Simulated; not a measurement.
# Na2Se (antifluorite): gap against strain (uniaxial along [111], other directions held)

Antifluorite Na2Se, relaxed with r2SCAN in a PAW code, then strained (uniaxial along [111], other directions held; changes of length per length, axes as in the cell below) with the atoms relaxed again within the symmetry that is left. Space group Fm-3m (No. 225), cubic; a = 6.782 Å in the conventional setting, 26.00 Å³ an atom. Se is surrounded by 8 Na at 2.94 Å; Na is surrounded by 4 Se at 2.94 Å. Calculated for a static, non-magnetic cell.

```
CELL_PARAMETERS angstrom
0.00000 3.39101 3.39101
3.39101 0.00000 3.39101
3.39101 3.39101 0.00000
ATOMIC_POSITIONS crystal
Se 0.00000 0.00000 0.00000
Na 0.25000 0.25000 0.25000
Na 0.75000 0.75000 0.75000
```

Gaps are the least over each mesh (PBE 6×6×6, r2SCAN 6×6×6, HSE06 4×4×4 when unstrained) and the special points, which keep their unstrained names; stress is the change from the unstrained cell, compression positive.

```
strain (%)  gap, PBE (eV)  gap, r2SCAN (eV)  gap, HSE06 (eV)  edges, HSE06  stress along the strain, r2SCAN (GPa)  energy rise, r2SCAN (meV/atom)
     -5.87          2.113             2.690            3.041             Γ                                  +3.19                            14.8
     -5.34          2.113             2.691            3.040             Γ                                  +2.88                            12.2
     -5.19          2.114             2.691            3.040             Γ                                  +2.79                            11.5
       0.0          2.094             2.666            3.004             Γ                                   0.00                             0.0
```

Spin-orbit coupling is left out.

The meshes of the hybrids are coarse, so their gaps aren't converged to the digits shown.

Wall-clock times with 3 atoms in the input: PBE single point (4 runs), 1 to 4.8 s each; r2SCAN single point (4 runs), 2.6 to 9.8 s each; HSE06 single point (4 runs), 18 to 94 s each. They ran on 2 to 4 threads (processor not recorded). The times give a sense of scale, and aren't a controlled comparison. The program was a development build.
